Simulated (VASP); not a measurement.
# Si8H in VASP: relaxation of the atoms with LDA

Aim: the relaxation of the atoms of Si8H with LDA.

Everything below comes from runs of VASP 6.6.1. Logs are shortened: lines on timing, memory, paths and dates and some standing lists are left out, and cuts for length are marked.

**1. The slab as given**

The cell holds a slab with vacuum, 9 atoms: a = 3.821 Å, b = 3.821 Å, c = 30.424 Å, α = 90.00°, β = 90.00°, γ = 120.00°.

The cell was built by a generator and needn't be a form met in nature.

**2. Relaxation of the atoms, LDA**

File INCAR:

```
PREC = Accurate
ENCUT = 520
EDIFF = 1E-6
ISMEAR = 0
SIGMA = 0.05
LREAL = False
LASPH = True
NELM = 120
ALGO = Normal
ISIF = 2
LWAVE = False
LCHARG = False
LDIPOL = True
IDIPOL = 3
DIPOL = 0.5 0.5 0.501
GGA = CA
IBRION = 2
NSW = 90
EDIFFG = -0.02
KPAR = 2
```

File KPOINTS:

```
Automatic mesh
0
Gamma
  10 10 1
```

File POSCAR:

```
Si8H
1.0
    3.8205120900      0.0000000000      0.0000000000
   -1.9102560000      3.3086605700      0.0000000000
    0.0000000000      0.0000000000     30.4236235800
Si H
8 1
Direct
    0.0000000000      0.0000000000      0.3580361200
    0.6666670000      0.3333330000      0.3836695600
    0.6666670000      0.3333330000      0.4605699100
    0.3333330000      0.6666670000      0.4862033600
    0.3333330000      0.6666670000      0.5631037000
    0.0000000000      0.0000000000      0.5887371500
    0.0000000000      0.0000000000      0.6656342300
    0.6666670000      0.3333330000      0.6912676800
    0.0000000000      0.0000000000      0.3087323200
```

Potentials or basis: VASP PAW LDA potentials, release 64 (Si, H).

On the command line:

```sh
$ cat potpaw_LDA.64/Si/POTCAR potpaw_LDA.64/H/POTCAR > POTCAR
$ mpirun -np 2 vasp_std > vasp.out
```

OUTCAR:

```text
PREC = Accurate
   ENCUT = 520
   EDIFF = 1E-6
   ISMEAR = 0
   LREAL = False
   LASPH = True
   NELM = 120
   ISIF = 2
   GGA = CA
   IBRION = 2
   NSW = 90
   EDIFFG = -0.02

 ion  position               nearest neighbor table
   1  0.000  0.000  0.358-   9 1.50   2 2.34   2 2.34   2 2.34
   2  0.667  0.333  0.384-   1 2.34   1 2.34   1 2.34   3 2.34
   3  0.667  0.333  0.461-   4 2.34   4 2.34   4 2.34   2 2.34
   4  0.333  0.667  0.486-   3 2.34   3 2.34   3 2.34   5 2.34
   5  0.333  0.667  0.563-   6 2.34   6 2.34   6 2.34   4 2.34
   6  0.000  0.000  0.589-   7 2.34   5 2.34   5 2.34   5 2.34
   7  0.000  0.000  0.666-   6 2.34   8 2.34   8 2.34   8 2.34
   8  0.667  0.333  0.691-   7 2.34   7 2.34   7 2.34
   9  0.000  0.000  0.309-   1 1.50

  LATTYP: Found a hexagonal cell.
 ALAT       =     3.8205120900
 C/A-ratio  =     7.9632318557

  Lattice vectors:

 A1 = (   3.8205120900,   0.0000000000,   0.0000000000)
 A2 = (  -1.9102560000,   3.3086605700,   0.0000000000)
 A3 = (   0.0000000000,   0.0000000000,  30.4236235800)

Analysis of symmetry for initial positions (statically):
=====================================================================
 Subroutine PRICEL returns:
 Original cell was already a primitive cell.

 Routine SETGRP: Setting up the symmetry group for a
 hexagonal supercell.

 Subroutine GETGRP returns: Found  6 space group operations
 (whereof  6 operations were pure point group operations)
 out of a pool of 24 trial point group operations.

The static configuration has the point symmetry C_3v.

Analysis of symmetry for dynamics (positions and initial velocities):
=====================================================================
 Subroutine PRICEL returns:
 Original cell was already a primitive cell.

 Routine SETGRP: Setting up the symmetry group for a
 hexagonal supercell.

 Subroutine GETGRP returns: Found  6 space group operations
 (whereof  6 operations were pure point group operations)
 out of a pool of 24 trial point group operations.

The dynamic configuration has the point symmetry C_3v.

 Subroutine INISYM returns: Found  6 space group operations
 (whereof  6 operations are pure point group operations),
 and found     1 'primitive' translations

[... 126 lines left out ...]
   LEPSILON=     F    determine dielectric tensor
   LRPA    =     F    only Hartree local field effects (RPA)
 conjugate gradient relaxation of ions
 non-spin polarized calculation
 Gauss-broadening in eV      SIGMA  =   0.05
  energy-cutoff  :      520.00
  volume of cell :      384.58
 maximum number of plane-waves:     10405
   NGX = 15   NGY = 15   NGZ =113

 dipolmoment           0.000000      0.000000     -0.009060 electrons x Angstroem

--------------------------------------- Ionic step        1  -------------------------------------------

 number of electron      32.9999999 magnetization

 Free energy of the ion-electron system (eV)
  ---------------------------------------------------
  ext. energy  EPLUGINS =         0.00000000
  ---------------------------------------------------
  free energy    TOTEN  =       -49.49421141 eV

  energy without entropy =      -49.48724411  energy(sigma->0) =      -49.49072776

------------------------ aborting loop because EDIFF is reached ----------------------------------------

  FORCE on cell =-STRESS in cart. coord.  units (eV):
  Direction    XX          YY          ZZ          XY          YZ          ZX
  --------------------------------------------------------------------------------------
  -------------------------------------------------------------------------------------
  Total       -0.4769236     -0.4769237     -0.7868790     -0.0000000      0.0000000      0.0000000
  in kB       -1.9868940     -1.9868941     -3.2781875     -0.0000000      0.0000000      0.0000000
  external PRESSURE =      -2.4173252 kB  Pullay stress =       0.0000000 kB
[... 110 lines left out ...]
  FREE ENERGIE OF THE ION-ELECTRON SYSTEM (eV)
  ---------------------------------------------------
  free  energy   TOTEN  =       -49.5406402565 eV

  energy  without entropy=      -49.5347002785  energy(sigma->0) =      -49.53767027

 vacuum level on the upper side and lower side of the slab       (xc-potential included)         0.059        -0.184

[... ionic steps 4 to 15 ...]

--------------------------------------- Ionic step       16  -------------------------------------------

 number of electron      32.9999999 magnetization

------------------------ aborting loop because EDIFF is reached ----------------------------------------
[... 81 lines left out ...]
--------------------------------------- Ionic step       18  -------------------------------------------

 number of electron      32.9999999 magnetization

 dipolmoment           0.000000      0.000000      0.017213 electrons x Angstroem

 Free energy of the ion-electron system (eV)
  ---------------------------------------------------
  ext. energy  EPLUGINS =         0.00000000
  ---------------------------------------------------
  free energy    TOTEN  =       -49.56186207 eV

  energy without entropy =      -49.55691773  energy(sigma->0) =      -49.55938990

 E-fermi :  -0.1943     XC(G=0):  -4.5217

 val. band max:       -0.1947820410   @ k =   0.3000   0.0000   0.0000
 cond. band min:      -0.1656871507   @ k =   0.3000   0.1000   0.0000
 fundamental gap:      0.0290948903
 Fermi energy:        -0.1942996182

 k-point     1 :       0.0000    0.0000    0.0000
  band No.  band energies     occupation
      1     -12.3166      2.00000
      2     -11.8776      2.00000
      3     -11.1629      2.00000
      4     -10.3898      2.00000
      5      -7.0247      2.00000
      6      -5.7157      2.00000
[... 325 lines left out ...]
     20       2.3107      0.00000
     21       3.2345      0.00000

------------------------ aborting loop because EDIFF is reached ----------------------------------------

 vacuum level on the upper side and lower side of the slab       (xc-potential included)        -0.005        -0.254

  FORCE on cell =-STRESS in cart. coord.  units (eV):
  Direction    XX          YY          ZZ          XY          YZ          ZX
  --------------------------------------------------------------------------------------
  -------------------------------------------------------------------------------------
  Total        0.6062438      0.6062438     -0.0308976      0.0000000      0.0000000      0.0000000
  in kB        2.5256498      2.5256499     -0.1287215      0.0000000      0.0000000      0.0000000
  external PRESSURE =       1.6408594 kB  Pullay stress =       0.0000000 kB
[... 24 lines left out ...]
  FREE ENERGIE OF THE ION-ELECTRON SYSTEM (eV)
  ---------------------------------------------------
  free  energy   TOTEN  =       -49.5618620705 eV

  energy  without entropy=      -49.5569177330  energy(sigma->0) =      -49.55938990

 reached required accuracy - stopping structural energy minimisation

 vacuum level on the upper side and lower side of the slab         4.431         4.180
```

OSZICAR:

```text
N       E                     dE             d eps       ncg     rms          rms(c)
DAV:   1     0.164147550068E+03    0.16415E+03   -0.10691E+04   588   0.113E+03
DAV:   2    -0.354649158053E+02   -0.19961E+03   -0.19344E+03   855   0.194E+02
DAV:   3    -0.503910139430E+02   -0.14926E+02   -0.14684E+02   699   0.567E+01
DAV:   4    -0.509625007849E+02   -0.57149E+00   -0.56904E+00   915   0.134E+01
[... 154 lines left out ...]
       N       E                     dE             d eps       ncg     rms          rms(c)
DAV:   1    -0.495618676336E+02   -0.14952E-03   -0.11192E-02   598   0.662E-01    0.472E-02
DAV:   2    -0.495618695489E+02   -0.19153E-05   -0.30500E-04   784   0.101E-01    0.218E-02
DAV:   3    -0.495618630485E+02    0.65004E-05   -0.24642E-05   732   0.293E-02    0.108E-02
DAV:   4    -0.495618620705E+02    0.97803E-06   -0.77168E-06   728   0.215E-02
  18 F= -.49561862E+02 E0= -.49559390E+02  d E =-.143009E-03
```

CONTCAR:

```text
Si8H
   1.00000000000000
     3.8205120899999998    0.0000000000000000    0.0000000000000000
    -1.9102560000000000    3.3086605699999998    0.0000000000000000
     0.0000000000000000    0.0000000000000000   30.4236235800000010
  Si              H
     8     1
Direct
     0.0000000000000000    0.0000000000000000    0.3593890651870196
     0.6666669999999968    0.3333330000000032    0.3841710432859514
     0.6666669999999968    0.3333330000000032    0.4609801812077322
     0.3333330000000032    0.6666669999999968    0.4865711865737209
     0.3333330000000032    0.6666669999999968    0.5636786259372053
     1.0000000000000000    0.0000000000000000    0.5887793085465536
     0.0000000000000000    0.0000000000000000    0.6662517431389742
     0.6666669999999968    0.3333330000000032    0.6862423684318857
     1.0000000000000000    0.0000000000000000    0.3098905076909551

  0.00000000E+00  0.00000000E+00  0.00000000E+00
  0.00000000E+00  0.00000000E+00  0.00000000E+00
  0.00000000E+00  0.00000000E+00  0.00000000E+00
  0.00000000E+00  0.00000000E+00  0.00000000E+00
  0.00000000E+00  0.00000000E+00  0.00000000E+00
  0.00000000E+00  0.00000000E+00  0.00000000E+00
  0.00000000E+00  0.00000000E+00  0.00000000E+00
  0.00000000E+00  0.00000000E+00  0.00000000E+00
  0.00000000E+00  0.00000000E+00  0.00000000E+00
```

It took 6.3 min on 2 MPI ranks of Intel Xeon Platinum 8488C (Sapphire Rapids), shared host; peak memory 0.4 GiB.

What came out:

| Item | Value |
| --- | --- |
| Free energy | -49.5619 eV |
| Energy gained by relaxing | 7.5 meV/atom |
| Ionic steps | 18 |
| Largest force after relaxing | 0.004 eV/Å |
| Band gap on the k mesh | none (metal or under the smearing width) |

Forces in eV/Å, atoms in the order of the input:
```
Si   0.000  0.000 -0.001
Si   0.000  0.000  0.001
Si   0.000  0.000 -0.004
Si   0.000  0.000 -0.002
Si   0.000  0.000  0.001
Si   0.000  0.000  0.000
Si   0.000  0.000 -0.001
Si   0.000  0.000  0.001
H    0.000  0.000  0.003
```

Step by step:
```
step  energy change (eV)  largest force (eV/Å)  pressure (GPa)
   1              0.0000                0.7990           -0.24
   2             -0.0429                0.4225           -0.20
   3             -0.0464                0.3243           -0.19
   4             -0.0575                0.1848           -0.10
   5             -0.0577                0.2371           -0.09
   6             -0.0627                0.0914           -0.06
   7             -0.0628                0.0997           -0.05
   8             -0.0642                0.0679           -0.03
   9             -0.0647                0.0974            0.00
  10             -0.0658                0.0664            0.02
  11             -0.0661                0.0693            0.05
  12             -0.0667                0.0437            0.07
  13             -0.0668                0.0588            0.08
  14             -0.0672                0.0627            0.11
  15             -0.0672                0.0756            0.12
  16             -0.0675                0.0411            0.14
  17             -0.0675                0.0423            0.14
  18             -0.0677                0.0037            0.16
```

Final structure:
```xyz
9
Lattice="3.8205 0.0000 0.0000 -1.9103 3.3087 0.0000 0.0000 0.0000 30.4236" Properties=species:S:1:pos:R:3 pbc="T T T"
Si    0.0000    0.0000   10.9339
Si    1.9103    1.1029   11.6879
Si    1.9103    1.1029   14.0247
Si    0.0000    2.2058   14.8033
Si    0.0000    2.2058   17.1491
Si    3.8205    0.0000   17.9128
Si    0.0000    0.0000   20.2698
Si    1.9103    1.1029   20.8780
H     3.8205    0.0000    9.4280
```
